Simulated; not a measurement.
An input:

```yaml
crystal:
  lattice:
    - [-2.4455159034, 2.4455159034, 1.3352516833]
    - [2.4455159034, -2.4455159034, 1.3352516833]
    - [2.4455159034, 2.4455159034, -1.3352516833]
  atoms:
    - { symbol: Zn, position: [0.0, 0.0, 0.0] }
    - { symbol: Zn, position: [0.75, 0.25, 0.5] }
hamiltonian:
  xc: rpbe
  pseudopotentials:
    kind: paw
    paw:
      Zn: "pseudopotentials/Zn.paw"
basis:
  ecutwfc: 420
  fft_grid_basis: typed
kpoints:
  mp_grid: { grid: [13, 13, 9], shift: [0, 0, 0] }
magnetization:
  spin_polarized: false
scf:
  occupations: { method: fermi_dirac, width: 0.1 }
relax:
  max_steps: 60
  f_tol: 0.01
  cell: {}
```

Output

```
Warning: crystal.symmetry: narrowed to the stabiliser of the k-point mesh — unitary ops 16 → 4; excluded 12 operations that carry a point of the 13×13×9 mesh (shift [0, 0, 0]) off the mesh (the run samples exactly the mesh kpoints.mp_grid names, as under crystal.symmetry.detect: false, and its converged state has the mesh's symmetry, not the crystal's; ε∞, the Born charges and the force constants of a linear response (`dielectric:` by the response, `phonons.method: dfpt`) are averaged over those of the crystal's operations that the state keeps within a tolerance, where `mesh_tensors`, `unaveraged_element` or `gamma_mean_max_change_ev_ang2` stands beside them; a row that `dielectric.field_direction` solves alone is averaged likewise, with nothing beside; a Γ-centred mesh of equal divisions is mapped onto itself by every operation and keeps the whole group, as does a half-shifted one under kpoints.further_shifts: images)
Engine: dft, aarch64-unknown-linux-gnu
Pseudopotentials: kind: paw
Pseudopotential: Zn, paw, valence charge 12, recommended cutoff 420 eV (normal) 
Functional definition: RPBE
  parameter kappa = 0.804
  parameter beta = 0.06672455060314922
  exchange = rpbe_x(kappa = kappa, mu = beta*pi^2/3)
  correlation = pbe_c(beta = beta)
Crystal: 2 atoms, lattice volume = 31.942 Å³
Basis set: ecut = 420 eV, 617 PW (Γ), exchange–correlation on 50×50×50 points (8 copies of the dense FFT grid, shifted against one another)
Bands: 16, of which v1, the nominal top of the filled ones, is band 12 counted from 1 (11 counted from 0)
Symmetry: 4 space group operations
k-points: 413 of 1521
Non-local potential: Zn, projectors of the file, l = 0: 2, l = 1: 2, l = 2: 3, l = 3: 1
PAW form: soft (Blöchl's): semilocal exchange-correlation on the pseudo side does not see the compensation charge
PAW frozen core: Zn, regenerated for the run's functional, and the local potential with it (the file was generated under x = pbe(κ = 0.804, μ = 0.2195149727645171), c = pbe(β = 0.06672455060314922))
PAW one-centre angular grid: Zn, 590 points (default); XC on 64 Gauss nodes
Initial density: superposition of atomic densities (neutral atoms: chi_scale 0, normalization atom), corrected by the library's trained network
Initial wavefunctions: pseudopotential atomic-orbital guess
Functional: x = rpbe, c = pbe(β = 0.06672455060314922)
SCF iter   1: F=—  HF=-6648.426129 eV  |F-HF|=—  |Δ(HF+E_count)|=         —  Δρ=7.60e-3  dr2=8.95e-3  ethr=1.77e-3  ⟨swp⟩=5.4  Hψ=32357  notcnv=0
SCF iter   2: F=—  HF=-6648.423763 eV  |F-HF|=—  |Δ(HF+E_count)|=   2.37e-3  Δρ=1.81e-3  dr2=5.79e-4  ethr=3.73e-5  ⟨swp⟩=2.0  Hψ=16230  notcnv=0  defer=2
SCF iter   3: F=—  HF=-6648.422887 eV  |F-HF|=—  |Δ(HF+E_count)|=   8.76e-4  Δρ=6.29e-4  dr2=6.37e-5  ethr=2.41e-6  ⟨swp⟩=2.0  Hψ=11556  notcnv=0  defer=2
SCF iter   4: F=—  HF=-6648.422899 eV  |F-HF|=—  |Δ(HF+E_count)|=   1.17e-5  Δρ=2.58e-4  dr2=9.20e-6  ethr=2.65e-7  ⟨swp⟩=2.0  Hψ=11564  notcnv=0  defer=2
SCF iter   5: F=—  HF=-6648.422898 eV  |F-HF|=—  |Δ(HF+E_count)|=   9.21e-7  Δρ=4.95e-5  dr2=4.25e-7  ethr=3.84e-8  ⟨swp⟩=2.0  Hψ=11561  notcnv=0  defer=2
SCF iter   6: F=-6648.422898 eV  HF=-6648.422898 eV  |F-HF|=1.00e-7  |Δ(HF+E_count)|=   3.80e-8  Δρ=2.30e-5  dr2=9.44e-8  ethr=4.17e-10  ⟨swp⟩=4.2  Hψ=23581  notcnv=0
SCF 1 converged in 6 iterations: F = -6648.422898 eV  dr2 = 9.44e-8
relax step   1: F+E_penalty+E_count = -6648.42289755 eV  Δ(F+E_penalty+E_count) = +0.000e0 eV  max|allowed force component| = 3.707e-5 eV/Å  Δτ_max = 0.0000 Å  P = +8.508 GPa  Ω = 31.942 Å³  (6 SCF iters, dr2 threshold 1.00e-7 eV, accepted)
...
SCF 32 converged in 4 iterations: F = -6648.858160 eV  dr2 = 1.01e-9
relax step  32: F+E_penalty+E_count = -6648.85816014 eV  Δ(F+E_penalty+E_count) = -7.474e-6 eV  max|allowed force component| = 4.765e-5 eV/Å  Δτ_max = 0.0010 Å  P = -0.005 GPa  Ω = 31.723 Å³  energy of the carried Pulay correction = -3.483e-6 eV  (4 SCF iters, dr2 threshold 2.90e-8 eV, accepted)
iter 1 solved again at ethr=1.24e-7 eV; its pass at ethr=3.10e-3 eV (dr2=2.99e-5 eV) is discarded
SCF iter   1: F=—  HF=-6648.858168 eV  |F-HF|=—  |Δ(HF+E_count)|=         —  Δρ=4.48e-6  dr2=1.96e-9  ethr=1.24e-7  ⟨swp⟩=3.1  Hψ=51714  notcnv=0
eigensolver tolerance schedule: the retry pair's looser diagonalisation over-reported the residual by 15204.92 of it (diagonalisation noise at 1.56 of the residual, at the tolerance the schedule requests for it); recorded, not acted on — ethr = c·dr2/N_el stays at c = 1.0e-1
SCF iter   2: F=—  HF=-6648.858164 eV  |F-HF|=—  |Δ(HF+E_count)|=   3.85e-6  Δρ=2.39e-6  dr2=5.71e-10  ethr=8.18e-12  ⟨swp⟩=2.9  Hψ=14227  notcnv=0
SCF iter   3: F=—  HF=-6648.858164 eV  |F-HF|=—  |Δ(HF+E_count)|=  5.57e-10  Δρ=1.38e-6  dr2=3.43e-10  ethr=2.38e-12  ⟨swp⟩=2.0  Hψ=11579  notcnv=0
SCF iter   4: F=-6648.858164 eV  HF=-6648.858164 eV  |F-HF|=9.09e-13  |Δ(HF+E_count)|=  1.61e-10  Δρ=1.40e-7  dr2=3.67e-12  ethr=1.00e-12  ⟨swp⟩=5.0  Hψ=37846  notcnv=0
SCF 33 converged in 4 iterations: F = -6648.858164 eV  dr2 = 3.67e-12
relax step  33: F+E_penalty+E_count = -6648.85816410 eV  Δ(F+E_penalty+E_count) = -3.960e-6 eV  max|allowed force component| = 4.978e-5 eV/Å  Δτ_max = 0.0000 Å  P = -0.005 GPa  Ω = 31.723 Å³  stress off target by 4.85e-2 GPa  SCF on the basis re-selected at this cell (its energy is not comparable with the rows above)  (4 SCF iters)
basis re-selected at this cell: Δ(F+E_penalty+E_count) = -3.960e-6 eV, ΔP = -0.000 GPa vs the last step (what re-selecting the basis moved, of the pressure what is left beyond the Pulay correction that the steps carried, after the strain that the cell walked since its last selection, with what the two solves' SCF thresholds leave and, on support functions, any second-order correction that the steps lacked; it is no measure of the basis error at this ecutwfc). This SCF's stress stands 4.85e-2 GPa from its target on what of the cell is left free (relax.cell.stress_tol is 5.00e-2 GPa) and its largest allowed force component is 4.98e-5 eV/Å (relax.f_tol is 1.00e-2 eV/Å): within both
SCF converged after 4 iterations
Free energy (F): -6648.858164 eV
Harris-Foulkes:  -6648.858164 eV  (|F-HF|=9.09e-13)
Internal energy: -6648.843538 eV  (E = F + TS)
E sigma→0 (E₀):  -6648.850851 eV
Entropy (-TS):   -0.014626 eV (-7.313 meV/atom)
Fermi energy:    10.626668 eV
--- Per-component energies (eV) ---
  E_band       = 88.763361
  E_kinetic    = 260.647141
  E_local      = -3128.752314  (includes V_loc(G=0)·N_el)
  E_nonlocal   = 1221.726901
  E_hartree    = 1311.270721
  E_xc         = -275.365566
  E_vxc        = -103.219923  (∫ρ·V_xc dr)
  E_paw        = -3660.940458  (= ΣΔE_a)
  E_vpaw       = -784.179123  (= ΣTr[D̂ρ^β])
  E_aug_tail   = -0.000732  (compensation charges beyond the density's cutoff)
  E_ewald      = -2377.281243
  E_core_change = -0.147990  (= ΣΔE_core)
  E_smearing   = -0.014626  (= −TS)
  E_closure    = -0.000000  (closes the sum)
  Σ components = -6648.858164   (vs F -6648.858164, Δ=0.00e0)
--- Forces (eV/Å), atoms counted from 1 ---
  atom   1  Zn    -0.00004978     0.00004978    -0.00000000
  atom   2  Zn     0.00004978    -0.00004978     0.00000000
  max |Σ_I F_I| component: 0.00e0 eV/Å
--- Stress (GPa, compression-positive) ---
       -0.015738      -0.019962       0.020265
       -0.019962      -0.015738       0.020265
        0.020265       0.020265       0.015815
  P = ⅓ Tr σ = -0.0052 GPa (-0.052 kbar)
--- Relaxed structure (30 steps of the walk, 26 accepted, 3 SCFs on fresh bases) ---
  F+E_penalty+E_count = -6648.85816410 eV   max|allowed force component| = 4.978e-5 eV/Å   (the final SCF, on the basis selected at the relaxed cell)
  cell:  # Å, volume = 31.7229 Å³
    - [-2.0359258810876404, 1.705774918633013, 1.3403427946833864]
    - [1.705774918633013, -2.0359258810876404, 1.3403427946833864]
    - [3.402249093196351, 3.402249093196351, -1.9450148870713844]
  atoms:
    - { symbol: Zn, position: [-0.05367598472138605, 0.05367598472138605, -4.884224779316773e-34] }
    - { symbol: Zn, position: [0.803675984721386, 0.19632401527861398, 0.5] }
```

Launched by

```sh
dft run input.yaml --threads 2 --pin off --max-ram 5120MiB --backend cpu --events-out ev --progress --plain --runs-dir out
```

On 2 threads of Arm Neoverse V1 (shared host) this took about 220 s of wall time and 430 s of CPU time.
